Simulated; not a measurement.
ZrC in the PbO-type structure

Computed with an electronic-structure code (plane waves, PAW, 420 eV cutoff): PBE, scalar-relativistic, no spin polarisation, 8×8×12 k-mesh, Gaussian smearing of 0.05 eV; PAW files: the program's generated set soft_2.

```
Zr C
1.0
     4.24257    0.00000    0.00000
     0.00000    4.24257    0.00000
     0.00000    0.00000    3.11236
Zr C
2 2
Direct
  0.50000 0.00000 0.22827
  0.00000 0.50000 0.77173
  0.00000 0.00000 0.00000
  0.50000 0.50000 0.00000
```

This is a trial structure; measured cells of the compound in the Crystallography Open Database are in space group Fm-3m (rock salt).

The geometry was relaxed with PBE and stays fixed; the gap of the first row includes a band path, the others are on their meshes. A negative pressure means that the level wants a smaller cell.

```json
{"level": "PBE", "k-mesh": "8×8×12", "gap (eV)": "metal", "P (GPa)": "0.0", "rough cost (core-min)": "–"}
{"level": "PBEsol", "k-mesh": "8×8×12", "gap (eV)": "metal", "P (GPa)": "-5.0", "rough cost (core-min)": "0.14"}
{"level": "PBE with spin–orbit coupling", "k-mesh": "8×8×12", "gap (eV)": "metal", "P (GPa)": "0.0", "rough cost (core-min)": "1.2"}
{"level": "LDA", "k-mesh": "8×8×12", "gap (eV)": "metal", "P (GPa)": "-8.6", "rough cost (core-min)": "0.13"}
```

(1) What do the gap and the pressure become under HSE06 (6×6×8)?

(2) And under r²SCAN (8×8×12, 500 eV): gap, pressure?

Answers:

(1) Gap zero (metallic), pressure -3.3 GPa; cost of the order of 2.4 core-minutes.

(2) Gap zero (metallic), pressure -0.7 GPa; cost roughly 21 core-seconds.

**Reading the ladder.**

To first order a pressure P at this geometry moves the equilibrium volume by ΔV/V ≈ P/B0, with B0 = 74 GPa from PBE's equation of state: r²SCAN −0.69/74.0 = −0.9 %, about 13.9 Å³/atom; PBEsol −5.04/74.0 = −6.8 %, about 13.1 Å³/atom; LDA −8.64/74.0 = −11.7 %, about 12.4 Å³/atom; HSE06 −3.26/74.0 = −4.4 %, about 13.4 Å³/atom (from 14.01). These are estimates, not relaxations, and those over 6 % overshoot where the cell shrinks, since it stiffens.

The pressures rise from LDA over PBEsol to PBE. The gradient terms favour an uneven density and so weaken the binding; PBEsol's are smaller than PBE's, and LDA has none.

The hybrid's mesh is coarser. The hybrid's pressure is less tightly converged. Pressures are a third of the stress tensor's trace; costs are rough, on shared cores (Arm Neoverse V2).
